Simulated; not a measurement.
**What a trial cell of VPdCl4 relaxes into**

Theory: DFT PBE, scalar-relativistic, plane waves, PAW. Cutoff 420 eV, Gaussian smearing, Γ-centred meshes. Cell and atoms relax first on a coarse mesh, the cell is then made exact in the group found at 0.06 to 0.08 Å, and last on a converged mesh; the steps can't lower the symmetry of their start. Collinear spin, starting moments V 2.0 μB.

The guess for VPdCl4 was made by a generator: random cell by space group and Wyckoff sites (Cmmm, No. 65). Lengths were set from tabulated atomic sizes, so they are only a guess.

```cif
data_structure
_symmetry_space_group_name_H-M 'Cmmm'
_symmetry_Int_Tables_number 65
_cell_length_a 5.8712
_cell_length_b 7.2364
_cell_length_c 8.0490
_cell_angle_alpha 90.000
_cell_angle_beta 90.000
_cell_angle_gamma 90.000
_cell_volume 341.97
loop_
_atom_site_label
_atom_site_type_symbol
_atom_site_symmetry_multiplicity
_atom_site_Wyckoff_symbol
_atom_site_fract_x
_atom_site_fract_y
_atom_site_fract_z
_atom_site_occupancy
V1 V 2 a 0.00000 0.00000 0.00000 1
Pd1 Pd 2 b 0.50000 0.00000 0.00000 1
Cl1 Cl 2 c 0.50000 0.00000 0.50000 1
Cl2 Cl 4 e 0.25000 0.25000 0.00000 1
Cl3 Cl 2 d 0.00000 0.00000 0.50000 1
```

Energies over the elements count from the elements' standard structures at the same level (Cl₂ as a molecule), with no fitted energy shifts.

Problem. Which structure results?

Solution. The symmetry goes from Cmmm (No. 65) to P4/mmm (No. 123). The volume per atom shrinks by 26.2 %, from 28.5 to 21.0 Å³. The shortest distance goes from 2.33 Å (Pd–Cl and V–Cl) to 2.39 Å (Pd–Cl and V–Cl). Conventional cell: a = 5.140 Å, c = 4.778 Å. V is surrounded by 2 Cl at 2.39 Å and 4 Cl at 2.57 Å; Pd has 2 Cl at 2.39 Å and 4 Cl at 2.57 Å; Cl on a site of symmetry 4/mmm has 2 Pd at 2.39 Å; Cl on a site of symmetry mmm has 2 Pd at 2.57 Å and 2 V at 2.57 Å; Cl on a second site of symmetry 4/mmm has 2 V at 2.39 Å.

```cif
data_structure
_symmetry_space_group_name_H-M 'P4/mmm'
_symmetry_Int_Tables_number 123
_cell_length_a 5.1397
_cell_length_b 5.1397
_cell_length_c 4.7784
_cell_angle_alpha 90.000
_cell_angle_beta 90.000
_cell_angle_gamma 90.000
_cell_volume 126.23
loop_
_atom_site_label
_atom_site_type_symbol
_atom_site_symmetry_multiplicity
_atom_site_Wyckoff_symbol
_atom_site_fract_x
_atom_site_fract_y
_atom_site_fract_z
_atom_site_occupancy
V1 V 1 a 0.00000 0.00000 0.00000 1
Pd1 Pd 1 c 0.50000 0.50000 0.00000 1
Cl1 Cl 1 d 0.50000 0.50000 0.50000 1
Cl2 Cl 2 f 0.00000 0.50000 0.00000 1
Cl3 Cl 1 b 0.00000 0.00000 0.50000 1
```

Problem. How does it come out in energy, and is it a metal?

Solution.

| Item | Value |
| --- | --- |
| Energy over the elements | −0.66 eV/atom |
| Gap on the 6×6×6 mesh of the 6-atom cell | 0 eV (a metal) |
| Net moment per atom | 0.42 μB |
| Moment by site | V 2.2 μB |

The last run used collinear spin and Gaussian smearing of 0.10 eV. No Hubbard U is applied to the 3d shell of V. Another magnetic order may lie lower. A structure relaxed within its symmetry needn't be a true minimum. Another cell of the same search, in I-42m, lies 158 meV/atom lower, so this cell isn't the stable form at this level. Site moments count only spheres around the atoms; the net moment includes the space between them.

Cost: 3 of the runs behind this (PBE cell relaxation; inputs of 6 atoms) took 2.4 to 3.9 min of wall time each, on one thread of Arm Neoverse V1. Launch command: `dft run input.yaml --threads 1 --pin off --max-ram 2560MiB --backend cpu --events-out ev --progress --plain --runs-dir out`. The hosts were shared with other jobs. The program was a development build.
